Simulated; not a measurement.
Theory: DFT PBE, scalar-relativistic, plane waves, PAW. All cells share a 420 eV cutoff and Γ-centred k meshes spaced at most about 0.3 Å⁻¹ (about 0.25 or finer for metals, 2π included). Spin is collinear in cells that carry moments; the others ran without spin or lost their moments.

Temperature and zero-point effects are left out.

Question: Order these relaxed structures of In5O by energy, lowest first, with the energy over the lowest of them.
A.
(no moments)
```cif
data_structure
_symmetry_space_group_name_H-M 'F-43m'
_symmetry_Int_Tables_number 216
_cell_length_a 8.5831
_cell_length_b 8.5831
_cell_length_c 8.5831
_cell_angle_alpha 90.000
_cell_angle_beta 90.000
_cell_angle_gamma 90.000
_cell_volume 632.31
loop_
_atom_site_label
_atom_site_type_symbol
_atom_site_symmetry_multiplicity
_atom_site_Wyckoff_symbol
_atom_site_fract_x
_atom_site_fract_y
_atom_site_fract_z
_atom_site_occupancy
In1 In 16 e 0.12540 0.37460 0.12540 1
In2 In 4 d 0.25000 0.25000 0.75000 1
O1 O 4 a 0.00000 0.00000 0.00000 1
```

B.
(parallel moments up to 0.8 μB)
```cif
data_structure
_symmetry_space_group_name_H-M 'P6/mmm'
_symmetry_Int_Tables_number 191
_cell_length_a 5.8769
_cell_length_b 5.8769
_cell_length_c 5.6886
_cell_angle_alpha 90.000
_cell_angle_beta 90.000
_cell_angle_gamma 120.000
_cell_volume 170.15
loop_
_atom_site_label
_atom_site_type_symbol
_atom_site_symmetry_multiplicity
_atom_site_Wyckoff_symbol
_atom_site_fract_x
_atom_site_fract_y
_atom_site_fract_z
_atom_site_occupancy
In1 In 3 g 0.50000 0.00000 0.50000 1
In2 In 2 c 0.33333 0.66667 0.00000 1
O1 O 1 a 0.00000 0.00000 0.00000 1
```

C.
(no moments)
```cif
data_structure
_symmetry_space_group_name_H-M 'P6/mmm'
_symmetry_Int_Tables_number 191
_cell_length_a 6.0906
_cell_length_b 6.0906
_cell_length_c 8.3656
_cell_angle_alpha 90.000
_cell_angle_beta 90.000
_cell_angle_gamma 120.000
_cell_volume 268.75
loop_
_atom_site_label
_atom_site_type_symbol
_atom_site_symmetry_multiplicity
_atom_site_Wyckoff_symbol
_atom_site_fract_x
_atom_site_fract_y
_atom_site_fract_z
_atom_site_occupancy
In1 In 2 e 0.00000 0.00000 0.75967 1
In2 In 3 g 0.50000 0.00000 0.50000 1
O1 O 1 b 0.00000 0.00000 0.50000 1
```

D.
(no moments)
```cif
data_structure
_symmetry_space_group_name_H-M 'P6/mmm'
_symmetry_Int_Tables_number 191
_cell_length_a 5.3034
_cell_length_b 5.3034
_cell_length_c 5.9655
_cell_angle_alpha 90.000
_cell_angle_beta 90.000
_cell_angle_gamma 120.000
_cell_volume 145.31
loop_
_atom_site_label
_atom_site_type_symbol
_atom_site_symmetry_multiplicity
_atom_site_Wyckoff_symbol
_atom_site_fract_x
_atom_site_fract_y
_atom_site_fract_z
_atom_site_occupancy
In1 In 1 b 0.00000 0.00000 0.50000 1
In2 In 4 h 0.33333 0.66667 0.24211 1
O1 O 1 a 0.00000 0.00000 0.00000 1
```

E.
(no moments)
```cif
data_structure
_symmetry_space_group_name_H-M 'R-3m:H'
_symmetry_Int_Tables_number 166
_cell_length_a 6.7971
_cell_length_b 6.7971
_cell_length_c 10.8991
_cell_angle_alpha 90.000
_cell_angle_beta 90.000
_cell_angle_gamma 120.000
_cell_volume 436.08
loop_
_atom_site_label
_atom_site_type_symbol
_atom_site_symmetry_multiplicity
_atom_site_Wyckoff_symbol
_atom_site_fract_x
_atom_site_fract_y
_atom_site_fract_z
_atom_site_occupancy
In1 In 9 e 0.50000 0.50000 0.00000 1
In2 In 6 c 0.33333 0.66667 0.53848 1
O1 O 3 b 0.33333 0.66667 0.16667 1
```

Answer: E (0 meV/atom), C (151 meV/atom), D (213 meV/atom), A (409 meV/atom), B (466 meV/atom). Forms: E R-3m; C P6/mmm; D P6/mmm; A F-43m; B P6/mmm. Counting In atoms around O (those within 1.25 times the shortest such distance or 1.15 times the sum of covalent radii, 1.27 where that leaves under three; a plus sign parts nearer from farther groups; the shortest distance is added where it exceeds 1.18 times the sum of covalent radii): E has O 6 from 2.7 Å; C has O 2; D has O 2+12 from 3.0 Å; A has O 16 from 3.6 Å; B has O 6+12 from 3.4 Å. All come from invented guesses.

No dispersion correction is applied, so the spacing and binding between layers, chains or molecules are poorly described (P6/mmm at 44.8 Å³/atom), and this can change margins and order among such cells. The magnetic state reached may not be the lowest. Cells relaxed within their symmetry can be saddle points. Some candidate types were left out of the draw beforehand, so a known form may be missing.
